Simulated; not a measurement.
## GaS5: a bulk modulus from differences

It was reached by relaxing an invented guess, and it needn't be the stable form of this composition.

Computed with an electronic-structure code, DFT PBE, scalar-relativistic, plane waves, PAW. Cutoff 420 eV, Γ-centred 8×8×8 mesh (6-atom cell), Gaussian smearing of 0.10 eV, no spin polarisation.

```
CELL_PARAMETERS angstrom
-3.42577 3.42577 2.54893
3.42577 -3.42577 2.54893
3.42577 3.42577 -2.54893
ATOMIC_POSITIONS crystal
Ga 0.25000 0.75000 0.50000
S 0.82488 0.77350 0.51171
S 0.68683 0.17512 0.94862
S 0.26179 0.31317 0.48829
S 0.22650 0.73821 0.05138
S 0.00000 0.00000 0.00000
```

The cell was set to several volumes, with shape and atoms relaxed at each where symmetry leaves them free. Pressure is positive in compression, and energies count from the lowest row. No row has a gap on its mesh.

```csv
row,V (Å³/atom),P (GPa),ΔE (meV/atom)
1,17.550,7.50,49.7
2,18.148,?,?
3,18.746,3.11,11.0
4,19.344,1.42,2.6
5,19.943,0.04,0.0
6,20.541,-1.18,2.2
7,21.139,-2.19,8.6
```

Problem. Find B = −V·ΔP/ΔV from rows 4 and 6 and from rows 1 and 3, and from the two its slope B′ and its value B0 at zero pressure.

Solution. Rows 4 and 6 give −(19.344 + 20.541)/2 × (-1.18 − (1.42))/(20.541 − 19.344) = 43.3 GPa at a mean pressure of 0.12 GPa. Rows 1 and 3 give −(17.550 + 18.746)/2 × (3.11 − (7.50))/(18.746 − 17.550) = 66.6 GPa at a mean pressure of 5.30 GPa. So B′ = (66.6 − 43.3)/(5.30 − (0.12)) = 4.50 and B0 = 43.3 − 4.50 × (0.12) = 42.8 GPa. A third-order Birch–Murnaghan fit to all the energies gives B0 = 43.2 GPa and B′ = 4.7.

Problem. Estimate the pressure and energy of row 2.

Solution. From row 5, V0 = 19.943 × (1 + (0.04)/42.8) = 19.962 Å³/atom. Murnaghan's form P = (B0/B′)·[(V0/V)^B′ − 1] gives (42.8/4.50) × [(19.962/18.148)^4.50 − 1] = 5.09 GPa; the computed pressure is 5.13 GPa, so the estimate is off by -0.04 GPa. The work of compression from row 3, with the mean of the two pressures, gives ΔE = 11.0 + (5.09 + 3.11)/2 × (18.746 − 18.148)/160.2 × 1000 = 26.3 meV/atom (1 eV/Å³ = 160.2 GPa); the computed value is 26.3 meV/atom.

An odd number of electrons in the primitive cell allows no gap without spin; a larger cell or a magnetic state could open one. All volumes keep the k mesh of the relaxed cell. Symmetry constrained the relaxation, so the result can be a saddle point.

Wall time of the runs with 6 atoms in the input, where recorded: PBE cell relaxation (2 runs), 42 to 94 s each; PBE fixed-volume relaxation (6 runs), 75 s to 2.1 min each. They ran on one thread of Intel Xeon Platinum 8488C (Sapphire Rapids). Launch command: `dft run input.yaml --threads 1 --pin off --max-ram 2560MiB --backend cpu --events-out ev --progress --plain --runs-dir out`. This isn't a like-for-like benchmark. The hosts were shared, and the program was a development build.
